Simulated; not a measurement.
Level of theory: DFT PBE, scalar-relativistic, plane waves, PAW. All cells share a 420 eV cutoff and Γ-centred k meshes spaced at most about 0.3 Å⁻¹ (2π included). No spin polarisation.

Each guess is relaxed in cell and atoms at zero pressure, on a coarse mesh first where it starts far from rest and then on a converged one. The steps can't lower the symmetry of the start, but it can rise. Energies are static (0 K, no zero-point motion).

Two unrelaxed guesses for Te₂Pb₃Se:

A.

```
Te Pb Se
1.0
     4.47706    0.00000    0.00000
    -2.23853    3.87725    0.00000
     0.00000    0.00000   10.96652
Te Pb Se
2 3 1
Direct
  0.33333 0.66667 0.16667
  0.66667 0.33333 0.83333
  0.33333 0.66667 0.66667
  0.66667 0.33333 0.33333
  0.00000 0.00000 0.00000
  0.00000 0.00000 0.50000
```

B.

```
Te Pb Se
1.0
     2.20997   -6.29078    0.00000
     2.20997    6.29078    0.00000
     0.00000    0.00000   13.69285
Te Pb Se
4 6 2
Cartesian
  2.2100 -4.5456 5.7054
  2.2100 -4.5456 1.1410
  2.2100 4.5456 7.9875
  2.2100 4.5456 12.5518
  2.2100 -1.6577 5.7054
  2.2100 -1.6577 10.2696
  2.2100 -1.6577 1.1410
  2.2100 1.6577 3.4232
  2.2100 1.6577 7.9875
  2.2100 1.6577 12.5518
  2.2100 -4.5456 10.2696
  2.2100 4.5456 3.4232
```

Problem. Which guess leads to the lower structure, and by how much?

Solution. A ends lower, by 50 meV/atom. A: P-3m1 at 31.7 Å³/atom → P-3m1 at 33.5 Å³/atom; B: Cmcm at 31.7 Å³/atom → Cmcm at 34.0 Å³/atom. Counting Se or Te atoms around Pb (for each partner element, those within 1.25 times its shortest distance or 1.15 times the sum of covalent radii, where it is the nearest in units of that sum or under 1.3), the end of A has Pb 6 and the end of B has Pb 5. End of A. Conventional cell: a = 4.560 Å, c = 11.172 Å. Te is surrounded by 6 Pb at 3.27 Å; Pb on a site of symmetry 3m has 3 Se at 3.14 Å and 3 Te at 3.27 Å; Se is surrounded by 6 Pb at 3.14 Å; 1 more site not described. End of B. Conventional cell: a = 4.497 Å, b = 12.981 Å, c = 13.978 Å. Te is surrounded by 1 Pb at 3.06 Å and 4 Pb at 3.28–3.29 Å; around Pb on a site of symmetry m lie 1 Te at 3.06 Å, 2 Se at 3.15 Å and 2 Te at 3.29 Å; Se has 1 Pb at 2.82 Å and 4 Pb at 3.15 Å; 1 more site not described.

Shaken at random and relaxed again, the end of A came back. Shaken at random and relaxed again, the end of B falls into a cell with Te and Se ordered on rock salt sites, space group Pmmn (No. 59), 43 meV/atom lower, so it is a saddle point or a shallow minimum. No dispersion correction is applied, so the spacing and binding between layers, chains or molecules are poorly described (Cmcm), and this can change margins and order among such cells. These runs have no spin–orbit coupling, which can matter for Pb and Te.
